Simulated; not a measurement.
# ZrAs (P6/mmm): relaxation of the atoms with PBE

Aim: the relaxation of the atoms of ZrAs with PBE.

Everything below comes from runs of the program. Logs are shortened: lines on timing, memory, paths and dates and some standing lists are left out, and cuts for length are marked.

### Step 1. The cell of the first run

The structure is hexagonal, space group P6/mmm (No. 191). Conventional cell: a = 3.073 Å, b = 3.073 Å, c = 5.401 Å, α = 90.00°, β = 90.00°, γ = 120.00°. Around Zr (site symmetry 6/mmm) lie 2 As at 2.70 Å and 6 Zr at 3.07 Å. As (site symmetry 6/mmm) is surrounded by 2 Zr at 2.70 Å and 6 As at 3.07 Å.

The cell was built by a generator and needn't be a form met in nature.

### Step 2. Relaxation of the atoms, PBE (strained by -1 %)

Contents of input.yaml:

```yaml
crystal:
  lattice:
    - [3.072762, 0.0, 0.0]
    - [-1.536381, 2.6610903, 0.0]
    - [0.0, 0.0, 5.40108]
  atoms:
    - { symbol: Zr, position: [0.0, 0.0, 0.0] }
    - { symbol: As, position: [0.0, 0.0, 0.5] }
hamiltonian:
  xc: pbe
  pseudopotentials: { kind: paw }
kpoints:
  mp_grid: { grid: [10, 10, 5] }
scf:
  occupations: { method: fermi_dirac, width: 0.05 }
output:
  forces: true
  stress: true
  eigenvalues: true
relax:
  f_tol: 0.01
  max_steps: 40
```

Potentials or basis: built-in PAW.

On the command line:

```
$ dft run input.yaml --threads 2 --pin off --max-ram 5632MiB --backend cpu --events-out ev --progress --plain --runs-dir out
```

Log:

```text
Warning: crystal.lattice misses the space group found at crystal.symmetry.tolerance 1.0e-5 in a digit that the deck types, which is why this is a warning: making the lattice exact moves one of its numbers by a whole unit of that number's last typed decimal, or more. The operation that it misses by the most changes a squared length by the fraction 2.27e-7. The run uses the lattice that is a stretch of the typed one, with no rotation, onto the one that keeps every operation to a double's rounding (on a very oblique basis the stretch itself rounds by more); the deck's lattice vector that moved farthest moved by 2.01e-7 Å. To run the lattice as typed, set crystal.symmetry.tolerance under 2.26e-7, the least fraction by which an operation that the lattice misses changes a squared length (the same key also sets how far an atom may lie from its image, so lowering it can lose operations that the atoms keep only within it), or set crystal.symmetry.detect: false (a key that needs symmetry detection or time reversal refuses this as the deck is read). crystal.lattice made exact, in Å and degrees: [[3.0727622010429085, 0.0, 0.0], [-1.5363811005214543, 2.661090125891745, 0.0], [0.0, 0.0, 5.40108]]. Pasted over the deck's crystal.lattice, beside positions in fractional coordinates, it runs the same cell (given as lengths and angles, that cell in the form's own orientation, a rigid turn of the misfit's size from the one run here, for which a checkpoint.post_process_only pass over this run's state can be refused: where this run relaxes nothing, give such a pass this deck's own crystal.lattice, as typed; behind a relaxation, as crystal.lattice, the state's own cell, identity.cell in its checkpoint.json), and a matrix so pasted ends this notice, except on a very skew basis of the lattice, where the rounding of the pasted numbers themselves can read as a misfit: the cell is then moved again, and that move is told again. The lattice as run is in this notice's lattice.as_run_ang field (Run.prep()["deck_notices"] in Python, the deck_notice line of an events file, deck_notices of dft run --dry-run=json, or deck_notices in record.json in the deck's checkpoint.write directory).
Warning: output.stress: scf.convergence.dr2_threshold = 1e-7 eV (the SCF's general default) is looser than the 2e-10 eV advised for a printed stress (1e-10 eV for each atom of the cell: 2). What an SCF threshold leaves in a stress goes as its square root, and in the free energy as the threshold itself, and one threshold admits the most on a small cell: of the crystals measured, under no hybrid functional and no lock of the moments, on runs that ended without the residual-converged pass, on stresses that held no estimate of that error, the worst erred by over 100 MPa in a component at 1e-7 eV an atom and by under 5 at 1e-10. Every solve of this run answers to scf.convergence.dr2_threshold, and the tensor of one is reported: a single SCF on the reported geometry and on this run's grids (its basis.xc_grid and basis.ecutrho_ratio typed), with scf.convergence.dr2_threshold at 2e-10 eV or tighter, prints it and tightens no other solve. Else set scf.convergence.dr2_threshold to 2e-10 eV or tighter. The threshold is an SCF's pass mark: one that does not reach it within its budget of iterations ends unconverged, or closes short of it on a stop that the run arms, and scf.convergence.dr2_threshold's page says what that costs each kind of run
Warning: RAYON_NUM_THREADS=2 ignored (pool sized by the plan → 2); use --threads N
Engine: dft, x86_64-unknown-linux-gnu
Pseudopotentials: kind: paw
Pseudopotential: Zr, paw, valence charge 12, recommended cutoff 420 eV (normal), Zr.paw
Pseudopotential: As, paw, valence charge 15, recommended cutoff 420 eV (normal), As.paw
Functional definition: PBE
  parameter kappa = 0.804
  parameter beta = 0.06672455060314922
  exchange = pbe_x(kappa = kappa, mu = beta*pi^2/3)
  correlation = pbe_c(beta = beta)
Crystal: 2 atoms, lattice volume = 44.164 Å³
Basis set: ecut = 420 eV, 859 PW (Γ), exchange–correlation on 48×48×80 points (8 copies of the dense FFT grid, shifted against one another)
Bands: 18, of which v1, the nominal top of the filled ones, is band 14 counted from 1 (13 counted from 0)
Symmetry: 24 space group operations
Space group: P6/mmm (ITA 191), of the structure as read, at distance tolerance 3.5e-5 Å
k-points: 42 of 500
Non-local potential: Zr, projectors of the file, l = 0: 3, l = 1: 2, l = 2: 2, l = 3: 2
Non-local potential: As, projectors of the file, l = 0: 2, l = 1: 2, l = 2: 3, l = 3: 1
PAW form: soft (Blöchl's): semilocal exchange-correlation on the pseudo side does not see the compensation charge
PAW one-centre angular grid: Zr, 590 points (default); XC on 64 Gauss nodes
PAW one-centre angular grid: As, 590 points (default); XC on 64 Gauss nodes
Initial density: superposition of atomic densities (neutral atoms: chi_scale 0, normalization atom), corrected by the library's trained network
Initial wavefunctions: pseudopotential atomic-orbital guess
Functional: x = pbe(κ = 0.804, μ = 0.2195149727645171), c = pbe(β = 0.06672455060314922)
[... 10 lines left out ...]
relax step   1: F+E_penalty+E_count = -9039.58569260 eV  Δ(F+E_penalty+E_count) = +0.000e0 eV  max|allowed force component| = 2.054e-32 eV/Å  Δτ_max = 0.0000 Å  (7 SCF iters, accepted)
SCF converged after 7 iterations
Free energy (F): -9039.585693 eV
Harris-Foulkes:  -9039.585693 eV  (|F-HF|=8.00e-11)
Internal energy: -9039.568113 eV  (E = F + TS)
E sigma→0 (E₀):  -9039.576903 eV
Entropy (-TS):   -0.017580 eV (-8.790 meV/atom)
Fermi energy:    12.590388 eV
--- Per-component energies (eV) ---
  E_band       = -315.384966
  E_kinetic    = 436.212698
  E_local      = -2299.956880  (includes V_loc(G=0)·N_el)
  E_nonlocal   = -589.787620
  E_hartree    = 1127.851680
  E_xc         = -240.808972
  E_vxc        = -270.087630  (∫ρ·V_xc dr)
  E_paw        = -4788.728906  (= ΣΔE_a)
  E_vpaw       = 152.530817  (= ΣTr[D̂ρ^β])
  E_aug_tail   = 0.000033  (compensation charges beyond the density's cutoff)
  E_ewald      = -2684.350146
  E_smearing   = -0.017580  (= −TS)
  E_closure    = 0.000000  (closes the sum)
  Σ components = -9039.585693   (vs F -9039.585693, Δ=0.00e0)
--- Forces (eV/Å), atoms counted from 1 ---
  atom   1  Zr     0.00000000     0.00000000     0.00000000
  atom   2  As    -0.00000000    -0.00000000     0.00000000
  max |Σ_I F_I| component: 3.29e-32 eV/Å
--- Stress (GPa, compression-positive) ---
        2.110280      -0.000000       0.000000
        0.000000       2.110280       0.000000
        0.000000       0.000000       0.138681
  P = ⅓ Tr σ = 1.4531 GPa (14.531 kbar)
--- Band table (eV; the first three rows and the last of 42) ---
  k-point 0: bands = ["-36.2736", "-23.4016", "-23.4016", "-23.2262", "-23.2262", "-23.2048", "-14.4404", "-13.7459", "-13.7459", "-0.4489", "8.8522", "9.0539", "13.7577", "13.7577", "14.4735", "16.2654", "16.2654", "16.9906"]
  k-point 1: bands = ["-36.2734", "-23.4016", "-23.4016", "-23.2262", "-23.2262", "-23.2061", "-14.4418", "-13.7458", "-13.7458", "-0.3298", "7.7912", "9.5748", "13.7614", "13.7614", "15.3449", "15.7906", "15.7906", "17.6416"]
  k-point 2: bands = ["-36.2732", "-23.4016", "-23.4016", "-23.2263", "-23.2263", "-23.2081", "-14.4440", "-13.7455", "-13.7455", "-0.1192", "6.8519", "9.7532", "13.7674", "13.7674", "15.4050", "15.4050", "16.7476", "18.3456"]
  k-point 41: bands = ["-36.1036", "-23.3918", "-23.3851", "-23.2349", "-23.2328", "-23.1923", "-14.5771", "-14.3775", "-14.2478", "3.4137", "8.3728", "9.4634", "10.1240", "12.2152", "12.7106", "13.8802", "14.5855", "18.7451"]
--- Relaxed structure (1 steps of the walk, 1 accepted, 0 SCFs on fresh bases) ---
  F+E_penalty+E_count = -9039.58569260 eV   max|allowed force component| = 2.054e-32 eV/Å
  atoms:
    - { symbol: Zr, position: [0.0, 0.0, 0.0] }
    - { symbol: As, position: [0.0, 0.0, 0.5] }
```

It took 2.7 s on 2 threads of Intel Xeon at 2.70GHz, shared host; peak memory 0.38 GiB.

What came out:

- Free energy: -9039.5857 eV
- Pressure after relaxing: 1.5 GPa
- Band gap on the k mesh: none (metal or under the smearing width)

Final structure:
```cif
data_structure
_symmetry_space_group_name_H-M 'P 1'
_symmetry_Int_Tables_number 1
_cell_length_a 3.0728
_cell_length_b 3.0728
_cell_length_c 5.4011
_cell_angle_alpha 90.000
_cell_angle_beta 90.000
_cell_angle_gamma 120.000
_cell_volume 44.16
loop_
_atom_site_label
_atom_site_type_symbol
_atom_site_fract_x
_atom_site_fract_y
_atom_site_fract_z
_atom_site_occupancy
Zr1 Zr 0.00000 0.00000 0.00000 1
As1 As 0.00000 0.00000 0.50000 1
```

Levels at points of the mesh, in eV from the Fermi level:
| k point | band 10 | band 11 | band 12 | band 13 | band 14 | band 15 | band 16 | band 17 |
| --- | --- | --- | --- | --- | --- | --- | --- | --- |
| (0.00, 0.00, 0.00) | -13.04 | -3.74 | -3.54 | 1.17 | 1.17 | 1.88 | 3.68 | 3.68 |
| (0.00, -0.50, 0.00) | -10.00 | -5.03 | -2.31 | -1.61 | -0.72 | 1.84 | 2.62 | 3.30 |

Caveat: the relaxation stopped at its first step, so nothing moved; the thresholds are loose for stress.
